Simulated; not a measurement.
Computed with DFT PBE, scalar-relativistic, plane waves, PAW. Settings: cutoff 420 eV, Γ-centred meshes spaced at most about 0.3 Å⁻¹, and about 0.25 Å⁻¹ or finer for metals (2π included), Gaussian smearing. No spin polarisation.

These are static total energies at zero pressure.

Question: Order these relaxed structures of Ga₂P by energy, lowest first, with the energy over the lowest of them.
A.

```xyz
6
Lattice="4.6824 0.0000 0.0000 -2.3412 4.0551 0.0000 0.0000 0.0000 5.5554" Properties=species:S:1:pos:R:3 pbc="T T T"
Ga    0.0000    0.0000    2.7777
Ga    0.0000    0.0000    0.0000
Ga    2.3412    1.3517    1.3888
Ga    0.0000    2.7034    4.1665
P     2.3412    1.3517    4.1665
P     0.0000    2.7034    1.3888
```

B.

```xyz
3
Lattice="4.8169 0.0000 0.0000 -2.4084 4.1715 0.0000 0.0000 0.0000 2.6930" Properties=species:S:1:pos:R:3 pbc="T T T"
Ga    2.4084    1.3905    1.3465
Ga    0.0000    2.7810    1.3465
P     0.0000    0.0000    0.0000
```

Answer: A (0 meV/atom), B (182 meV/atom). Forms: A Ni2In type, P6_3/mmc; B P6/mmm. Counting P atoms around Ga (those within 1.25 times the shortest such distance or 1.15 times the sum of covalent radii; the shortest distance is added where it is long for a bond; a slash parts the counts of unlike sites): A has Ga 5 from 2.7 Å/6 from 3.0 Å; B has Ga 6 from 3.1 Å. Both come from invented guesses. The lowest form computed isn't among them: it has space group P-4m2 (No. 115), 20.1 Å³/atom and lies 73 meV/atom below the best shown. Even the lowest of the cells shown lies +0.11 eV/atom against the elements.

In P6/mmm an odd number of electrons in the primitive cell allows no gap without spin; a larger cell or a magnetic state could open one. Cells relaxed within their symmetry can be saddle points. Some candidate types were left out of the draw beforehand, so a known form may be missing.
